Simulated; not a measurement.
A relaxation computed with an electronic-structure code, from input to last step.

```yaml
crystal:
  lattice:
    - [3.9310795978, -2.6125899027, 0.0]
    - [3.9310795978, 2.6125899027, 0.0]
    - [0.0, 0.0, 7.9057445299]
  atoms:
    - { symbol: Ca, position: [0.0833370061, 0.6149296384, 0.0025648483] }
    - { symbol: Ca, position: [0.3850703616, 0.9166629939, 0.0025648483] }
    - { symbol: Ca, position: [0.9166629939, 0.3850703616, 0.5025648483] }
    - { symbol: Ca, position: [0.6149296384, 0.0833370061, 0.5025648483] }
    - { symbol: S, position: [0.1666666667, 0.8333333333, 0.25] }
    - { symbol: S, position: [0.8333333333, 0.1666666667, 0.75] }
basis:
  ecutwfc: 420
kpoints:
  mp_grid: { grid: [4, 4, 2] }
hamiltonian:
  xc: pbe
scf:
  occupations: { method: gaussian, width: 0.1 }
  lower_state_search: "off"
output:
  forces: true
  stress: true
  eigenvalues: true
relax:
  adjacent_minimum: "off"
  f_tol: 0.04
  max_steps: 70
  cell: { stress_tol: 0.4 }
```

```bash
dft run input.yaml --threads 1 --pin off --max-ram 2560MiB --backend cpu --events-out ev --progress --plain --runs-dir out
```

These are results of DFT PBE, scalar-relativistic, plane waves, PAW, not measurements.

Of 13 frames 9 are shown, positions in Å and forces in eV/Å; the SCF threshold varies from step to step. Steps run on the plane waves of an earlier cell, with a Pulay correction in the pressure. The basis is chosen afresh for the last frame, the zero of the energies, and at times for earlier ones too; energy and pressure step there, also at an unchanged geometry. Here that happened at step 11 (-7 meV/atom, 0.4 GPa); the frames before carry an error of that size.

```xyz
6
Lattice="3.9311 -2.6126 0.0000 3.9311 2.6126 0.0000 0.0000 0.0000 7.9057" Properties=species:S:1:pos:R:3:forces:R:3 pbc="T T T" step=1 free_energy_over_end_meV_per_atom=1409.87 pressure_GPa=12.63
Ca    2.7449    1.3888    0.0203   -3.8063   -0.2897   -2.5940
Ca    5.1172    1.3888    0.0203    3.8063   -0.2897   -2.5940
Ca    5.1172   -1.3888    3.9731    3.8063    0.2897   -2.5940
Ca    2.7449   -1.3888    3.9731   -3.8063    0.2897   -2.5940
S     3.9311    1.7417    1.9764    0.0000    1.3692    5.1881
S     3.9311   -1.7417    5.9293    0.0000   -1.3692    5.1881
6
Lattice="4.0069 -2.7299 0.0000 4.0069 2.7299 0.0000 0.0000 0.0000 7.6104" Properties=species:S:1:pos:R:3:forces:R:3 pbc="T T T" step=2 free_energy_over_end_meV_per_atom=885.03 pressure_GPa=6.02
Ca    2.7143    1.4914   -0.0594   -1.9082   -0.0401   -0.9931
Ca    5.2994    1.4914   -0.0594    1.9082   -0.0401   -0.9931
Ca    5.2994   -1.4914    3.7458    1.9082    0.0401   -0.9931
Ca    2.7143   -1.4914    3.7458   -1.9082    0.0401   -0.9931
S     4.0069    1.9284    2.0605    0.0000    0.9088    1.9866
S     4.0069   -1.9284    5.8657    0.0000   -0.9088    1.9866
6
Lattice="4.0652 -2.9827 0.0000 4.0652 2.9827 0.0000 0.0000 0.0000 7.2306" Properties=species:S:1:pos:R:3:forces:R:3 pbc="T T T" step=4 free_energy_over_end_meV_per_atom=437.81 pressure_GPa=2.14
Ca    2.5663    1.6704   -0.1061   -0.7698   -0.0156   -0.2069
Ca    5.5641    1.6704   -0.1061    0.7698   -0.0156   -0.2069
Ca    5.5641   -1.6704    3.5092    0.7698    0.0156   -0.2069
Ca    2.5663   -1.6704    3.5092   -0.7698    0.0156   -0.2069
S     4.0652    2.4267    2.0570    0.0000    0.4994    0.4138
S     4.0652   -2.4267    5.6723    0.0000   -0.4994    0.4138
6
Lattice="3.9331 -3.0960 0.0000 3.9331 3.0960 0.0000 0.0000 0.0000 7.1088" Properties=species:S:1:pos:R:3:forces:R:3 pbc="T T T" step=5 free_energy_over_end_meV_per_atom=292.06 pressure_GPa=1.29
Ca    2.3762    1.6893   -0.0938   -0.6939   -0.0604   -0.0260
Ca    5.4900    1.6893   -0.0938    0.6939   -0.0604   -0.0260
Ca    5.4900   -1.6893    3.4606    0.6939    0.0604   -0.0260
Ca    2.3762   -1.6893    3.4606   -0.6939    0.0604   -0.0260
S     3.9331    2.7542    2.0013    0.0000    0.0828    0.0520
S     3.9331   -2.7542    5.5557    0.0000   -0.0828    0.0520
6
Lattice="3.7481 -3.2228 0.0000 3.7481 3.2228 0.0000 0.0000 0.0000 7.1075" Properties=species:S:1:pos:R:3:forces:R:3 pbc="T T T" step=6 free_energy_over_end_meV_per_atom=162.52 pressure_GPa=0.59
Ca    2.1444    1.7768   -0.0835   -0.7007   -0.1008    0.0969
Ca    5.3518    1.7768   -0.0835    0.7007   -0.1008    0.0969
Ca    5.3518   -1.7768    3.4703    0.7007    0.1008    0.0969
Ca    2.1444   -1.7768    3.4703   -0.7007    0.1008    0.0969
S     3.7481    3.0246    1.9803    0.0000   -0.2320   -0.1938
S     3.7481   -3.0246    5.5340    0.0000    0.2320   -0.1938
6
Lattice="3.4010 -3.3606 0.0000 3.4010 3.3606 0.0000 0.0000 0.0000 7.1796" Properties=species:S:1:pos:R:3:forces:R:3 pbc="T T T" step=8 free_energy_over_end_meV_per_atom=11.35 pressure_GPa=-0.71
Ca    1.7025    1.7631   -0.0033   -0.0431   -0.0312    0.0387
Ca    5.0995    1.7631   -0.0033    0.0431   -0.0312    0.0387
Ca    5.0995   -1.7631    3.5865    0.0431    0.0312    0.0387
Ca    1.7025   -1.7631    3.5865   -0.0431    0.0312    0.0387
S     3.4010    3.3598    1.8382    0.0000   -0.0266   -0.0775
S     3.4010   -3.3598    5.4280    0.0000    0.0266   -0.0775
6
Lattice="3.3672 -3.3244 0.0000 3.3672 3.3244 0.0000 0.0000 0.0000 7.1120" Properties=species:S:1:pos:R:3:forces:R:3 pbc="T T T" step=9 free_energy_over_end_meV_per_atom=8.55 pressure_GPa=0.32
Ca    1.6830    1.6691    0.0113   -0.0011   -0.0031    0.0028
Ca    5.0514    1.6691    0.0113    0.0011   -0.0031    0.0028
Ca    5.0514   -1.6691    3.5673    0.0011    0.0031    0.0028
Ca    1.6830   -1.6691    3.5673   -0.0011    0.0031    0.0028
S     3.3672    3.3236    1.7919    0.0000    0.0020   -0.0056
S     3.3672   -3.3236    5.3479    0.0000   -0.0020   -0.0056
6
Lattice="3.3741 -3.3364 0.0000 3.3741 3.3364 0.0000 0.0000 0.0000 7.1265" Properties=species:S:1:pos:R:3:forces:R:3 pbc="T T T" step=10 free_energy_over_end_meV_per_atom=8.33 pressure_GPa=0.01
Ca    1.6866    1.6706    0.0124    0.0011   -0.0009   -0.0005
Ca    5.0617    1.6706    0.0124   -0.0011   -0.0009   -0.0005
Ca    5.0617   -1.6706    3.5756   -0.0011    0.0009   -0.0005
Ca    1.6866   -1.6706    3.5756    0.0011    0.0009   -0.0005
S     3.3741    3.3369    1.7935    0.0000   -0.0012    0.0011
S     3.3741   -3.3369    5.3567    0.0000    0.0012    0.0011
6
Lattice="3.3753 -3.3652 0.0000 3.3753 3.3652 0.0000 0.0000 0.0000 7.1296" Properties=species:S:1:pos:R:3:forces:R:3 pbc="T T T" step=13 free_energy_over_end_meV_per_atom=0.00 pressure_GPa=0.06
Ca    1.6879    1.6832    0.0122   -0.0016   -0.0003    0.0001
Ca    5.0628    1.6832    0.0122    0.0016   -0.0003    0.0001
Ca    5.0628   -1.6832    3.5770    0.0016    0.0003    0.0001
Ca    1.6879   -1.6832    3.5770   -0.0016    0.0003    0.0001
S     3.3753    3.3649    1.7946    0.0000    0.0007   -0.0001
S     3.3753   -3.3649    5.3594    0.0000   -0.0007   -0.0001
```

The start is a random arrangement. At the end the space group is P4/mmm (tolerance 0.05 Å).

It took 96 s on 1 thread of Arm Neoverse V1, with other jobs on the host, peak memory 0.36 GiB.

The k mesh is coarse.